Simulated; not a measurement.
A free-standing 1T monolayer of ZrS₂, relaxed with r2SCAN. The sheet's in-plane cell has a = 3.693 Å, b = 3.693 Å (γ = 120.0°), and its outermost atoms lie 2.87 Å apart along the normal. Around Zr lie 6 S at 2.57 Å; around S lie 3 Zr at 2.57 Å.

```xyz
3
Lattice="3.6927 0.0000 0.0000 -1.8464 3.1980 0.0000 0.0000 0.0000 30.4369" Properties=species:S:1:pos:R:3 pbc="T T F"
Zr    0.0000    0.0000    9.0000
S     0.0000    2.1320   10.4351
S     1.8464    1.0660    7.5649
```
Two periodic directions, a and b.

3 runs of the program on this cell differ in the functional (and in the settings that go with it). Levels are in eV from each run's valence top; v1 is the last filled band, c1 the first empty one.

Run A, mean stress +0.1 N/m (compression positive):
```
point     v2     v1    c1    c2
    Γ   0.00   0.00  1.70  1.70
    M  -1.08  -0.93  1.25  3.36
    K  -1.72  -1.48  2.37  3.20
```

Run B, mean stress -0.2 N/m (compression positive):
```
point     v2     v1    c1    c2
    Γ   0.00   0.00  2.62  2.62
    M  -1.17  -1.04  2.14  4.41
    K  -1.86  -1.62  3.36  4.24
```

Run C, mean stress -0.5 N/m (compression positive):
```
point     v2     v1    c1    c2
    Γ   0.00   0.00  3.53  3.53
    M  -1.27  -1.13  3.00  5.45
    K  -1.99  -1.76  4.33  5.24
```

Task: Match the runs to PBE, r2SCANh, r2SCAN0.

Result: A is PBE, B is r2SCANh, C is r2SCAN0. In order of the gap: PBE 1.25, r2SCANh 2.14, r2SCAN0 3.00 eV.

Spin-unpolarised throughout. Whether this structure exists isn't addressed.

The program warns that its thresholds are loose for a hybrid's stress.

The meshes of the hybrids are coarse, so their gaps aren't converged to the digits shown.

Wall times with 3 atoms in the input: PBE band structure, 4.4 s on 2 threads; PBE relaxation, 6.7 s on one NVIDIA H100 GPU, with 2 threads; r2SCAN relaxation, 8 s on one NVIDIA H100 GPU, with 2 threads; r2SCANh single point, 53 s on one NVIDIA H100 GPU, with 2 threads; r2SCAN0 single point, 59 s on one NVIDIA H100 GPU, with 2 threads. They ran on 2 threads of AMD EPYC 7R13 (Zen 3), plus one NVIDIA H100 GPU for 4 of the runs. Each time covers all that its run computed. The hosts were shared, and the program was a development build.
